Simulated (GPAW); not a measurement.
Runs of GPAW 26.7.0 on CuO. Symmetry: P4_2/mmc, No. 131, tetragonal system. Conventional cell: a = 3.422 Å, b = 3.422 Å, c = 4.260 Å, α = 90.00°, β = 90.00°, γ = 90.00°. Around Cu (site symmetry mmm) lie 4 O at 2.02 Å. O (site symmetry -4m2) is surrounded by 4 Cu at 2.02 Å and 2 O at 2.13 Å. Measurements of this composition are mostly on another form, of space group No. 15.

```csv
level,U,gap on the mesh (eV),pressure (GPa)
r2SCAN+U,Cu d U = 2 eV,none,-6.2
r2SCAN+U,Cu d U = 5 eV,none,(c)
r2SCAN+U,Cu d U = 6 eV,none,-5.6
r2SCAN+U,Cu d U = 4 eV,none,-5.9
r2SCAN+U,Cu d U = 3 eV,none,(a)
r2SCAN,-,none,-6.5
r2SCAN+U,Cu d U = 1 eV,none,(b)
r2SCAN+U,Cu d U = 8 eV,none,-5.2
```

Alike in all rows: task single point; potentials or basis GPAW PAW data sets (gpaw-data 1.2.1), pw; no spin polarisation; cell as given; k mesh 6 × 6 × 5; cutoff (eV) 800; smearing fermi-dirac 0.05 eV.

Problem. Estimate the missing entries.

Solution. (a) -6.1; (b) -6.3; (c) -5.7.

Caveats: with this Cu data set, volumes or pressures lay over 1.5 % or 2 GPa off other programs in two to four cells of ten; the PAW data sets were made with another functional, which shifts forces and pressure a little; the run has no spin polarisation; U without spin polarisation on a metal has little footing (some runs); semilocal functionals often make such compounds metallic where correlation or magnetic order opens a gap, which also shifts bond lengths (some runs).

A gap of «none» marks a metal or a gap under the smearing width.

Runs at the PBE level aren't shown here.

Timing: 3 of the runs behind this (r2SCAN+U single point; inputs of 4 atoms) needed 4.7 to 4.8 min of wall time each, on one thread of Arm Neoverse V1. The hosts were shared with other jobs.
